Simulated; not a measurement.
**What a trial cell of Ga₃Sb relaxes into**

Level of theory: DFT PBE, scalar-relativistic, plane waves, PAW. Cutoff 420 eV, Γ-centred k mesh, Gaussian smearing, no spin polarisation in the final step.

The start puts Ga₃Sb on the Li3N structure type (P6/mmm, No. 191), with Sb in place of N, Ga in place of Li, at a guessed volume.

```yaml
crystal:
  lattice:
    - [4.63280, 0.00000, 0.00000]
    - [-2.31640, 4.01212, 0.00000]
    - [0.00000, 0.00000, 4.88944]
  atoms:
    - { symbol: Ga, position: [0.00000, 0.00000, 0.50000] }
    - { symbol: Ga, position: [0.33333, 0.66667, 0.00000] }
    - { symbol: Ga, position: [0.66667, 0.33333, 0.00000] }
    - { symbol: Sb, position: [0.00000, 0.00000, 0.00000] }
```

Cell and atoms relax at zero pressure; the relaxation can't lower the symmetry of the start. After a coarse first stage the cell is made exact in the group found at 0.06 Å.

Formation energies are uncorrected and refer to the elements' standard structures at the same level.

Problem. Which crystal results?

Solution. It keeps P6/mmm (No. 191). The result has the Li3N structure. Conventional cell: a = 5.177 Å, c = 5.604 Å. Ga on Wyckoff site b (1 atom of the primitive cell) is coordinated by 2 Sb at 2.80 Å; Ga on Wyckoff site c (2 atoms of the primitive cell) has 3 Sb at 2.99 Å and 3 Ga at 2.99 Å; Sb is coordinated by 2 Ga at 2.80 Å and 6 Ga at 2.99 Å.

Space group P6/mmm (No. 191). a = 5.177 Å, b = 5.177 Å, c = 5.604 Å, α = 90.00°, β = 90.00°, γ = 120.00°
```tsv
atom	site	symmetry	x	y	z
Ga	1b	6/mmm	0.0000	0.0000	0.5000
Ga	2c	-6m2	0.3333	0.6667	0.0000
Sb	1a	6/mmm	0.0000	0.0000	0.0000
```

Problem. What are its volume, energy, density and gap?

Solution. The volume per atom is 32.51 Å³, the density is 4.23 g/cm³ and the energy over the elements is 0.44 eV/atom. The gap on the 12×12×8 mesh is 0 eV (a metal).

The final run used a 12×12×8 mesh on its 4-atom cell and 0.10 eV smearing. The k mesh leaves about 4 meV/atom of noise in metals. Spin–orbit coupling is left out. A structure relaxed within its symmetry needn't be a true minimum. The steps took roughly 2.8 core-minutes in all.